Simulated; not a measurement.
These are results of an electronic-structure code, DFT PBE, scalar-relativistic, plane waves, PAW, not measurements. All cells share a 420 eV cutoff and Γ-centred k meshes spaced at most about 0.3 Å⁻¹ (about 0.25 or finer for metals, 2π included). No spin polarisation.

These are static total energies at zero pressure.

Compare these two cells of AlB₂Ru₂, each relaxed at this level.

1. Space group I4/mmm (No. 139), tetragonal, a = 3.771 Å, c = 8.074 Å. Al is surrounded by 8 Ru at 2.76 Å, 8 B at 2.81 Å and 2 B at 3.16 Å; around B lie 1 B at 1.75 Å, 4 Ru at 2.21 Å, 4 Al at 2.81 Å and 1 Al at 3.16 Å; around Ru lie 4 B at 2.21 Å, 4 Ru at 2.67 Å and 4 Al at 2.76 Å.

2. Space group P-3m1 (No. 164), trigonal, a = 3.703 Å, c = 4.797 Å. Around Al lie 6 B at 2.42 Å and 6 Ru at 2.59 Å; B has 4 Ru at 2.16–2.19 Å, 3 Al at 2.42 Å and 1 Ru at 2.60 Å; around Ru lie 4 B at 2.16–2.19 Å, 3 Al at 2.59 Å, 1 B at 2.60 Å and 3 Ru at 2.84 Å.

Question: Which is lower in energy, and by how much?

Answer: They are level within the accuracy (4 meV/atom apart, with cell 1 the lower in these runs). Cell 1 has space group I4/mmm (No. 139), 11.5 Å³/atom and no gap on its mesh; cell 2 has space group P-3m1 (No. 164), 11.4 Å³/atom and no gap. Counting B atoms around Al and Ru (those within 1.25 times the shortest such distance or 1.15 times the sum of covalent radii, 1.27 where that leaves under three; a plus sign parts nearer from farther groups; the shortest distance is added where it exceeds 1.18 times the sum of covalent radii), cell 1 has Al 8+2 from 2.8 Å, Ru 4 and cell 2 has Al 6 from 2.4 Å, Ru 4+1. Cell 1 holds B–B pairs (shortest 1.75 Å); in cell 2 the shortest B–B distance is 3.12 Å. Both come from invented guesses.

For metals, differences of a few meV/atom aren't resolved. Cells relaxed within their symmetry can be saddle points.
